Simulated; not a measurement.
Method: HSE06, scalar-relativistic; no spin polarisation; PAW, 420 eV, 4×4×4 k-mesh, Gaussian smearing of 0.05 eV; PAW files: the program's generated set soft_2.

The calculation on XPb3, where X is one element, gave:

```yaml
Space_group: Pm-3m (No. 221)
Conventional_cell: a = 4.896 Å, b = 4.896 Å, c = 4.896 Å, α = 90.00°, β = 90.00°, γ = 90.00°
Volume: 29.34 Å³/atom
Band_gap: zero (metallic)
Density_of_states_at_the_Fermi_level: about 0.8 states/(eV·atom)
f_electrons_orthogonalised_atomic_orbitals: X 0.49
```

Sites: X on 1a, Pb on 3c.

Problem. Which element is X?
A. Th
B. Pa
C. Ra
D. Ac

Solution. A. X is Th, so the compound is ThPb3.

The start was a prototype's sites filled with these elements; the Crystallography Open Database holds the compound in this structure.

Scalar-relativistic only: spin–orbit splittings of the heavy atoms' levels are missing. For a metal under a hybrid functional this mesh is coarse.

Cost: 5 of the runs behind this (HSE06 single point; inputs of 4 atoms) took 29 s to 3.3 min of wall time each (median 30 s), on 4 threads of Arm Neoverse V1. The hosts were shared with other jobs. The program was a development build.
